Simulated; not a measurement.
# SnSe: a single-point run

Aim: a sound single-point run of SnSe. The structure is shown as the input types it. The cell is built on a prototype (rocksalt) and needn't be the phase found in nature.

Method: density functional or hybrid calculation with the settings of its input, plane waves (as first typed).

8 further runs of the same task are left out: 3 for a known fault of the program, 5 that didn't finish.

## Step 1: The structure to begin with

The structure is cubic, space group Fm-3m (No. 225). The conventional cell has a = 6.004 Å, b = 6.004 Å, c = 6.004 Å, α = 90.00°, β = 90.00°, γ = 90.00°. Sn (site symmetry m-3m) has 6 Se at 3.00 Å as nearest neighbours. Se (site symmetry m-3m) is surrounded by 6 Sn at 3.00 Å.

Coordinates:

```
CELL_PARAMETERS angstrom
0.00000 3.00211 3.00211
3.00211 0.00000 3.00211
3.00211 3.00211 0.00000
ATOMIC_POSITIONS crystal
Sn 0.00000 0.00000 0.00000
Se 0.50000 0.50000 0.50000
```

## Step 2: The run

The input, input.yaml:

```yaml
crystal:
  lattice:
    - [0.0, 3.0021131514, 3.0021131514]
    - [3.0021131514, 0.0, 3.0021131514]
    - [3.0021131514, 3.0021131514, 0.0]
  atoms:
    - { symbol: Sn, position: [0.0, 0.0, 0.0] }
    - { symbol: Se, position: [0.5, 0.5, 0.5] }
kpoints:
  mp_grid: { grid: [2, 4, 6] }
hamiltonian:
  xc: pbe
scf:
  occupations: { method: fixed }
  n_extra_bands: 4
output:
  forces: true
  stress: true
  eigenvalues: true
```

Run with:

```bash
> dft run input.yaml --threads 4 --pin off --max-ram 3686MiB --backend cpu --events-out ev --progress --plain --runs-dir out
```

Q: Will this input give a usable result? If not, why, and what should change?

This run ends as converged, with warnings (symmetry narrowed by mesh). Its log warns: «crystal.symmetry: narrowed to the stabiliser of the k-point mesh — unitary ops 48 → 4; excluded 44 operations that carry a point of the 2×4×6 mesh (shift [0, 0 ...»

In the input, kpoints.mp_grid.grid is [2, 4, 6]. The mesh has lower symmetry than the crystal, so equivalent directions are sampled differently.

To check: set kpoints.mp_grid.grid to [6, 6, 6].

Time and hardware: of two timed runs behind this (inputs of 2 atoms), the shorter took 0.69 s of wall time and the longer 0.79 s, on 4 threads (processor not recorded). Among them: PBE single point, 0.69 s. The program was a development build.
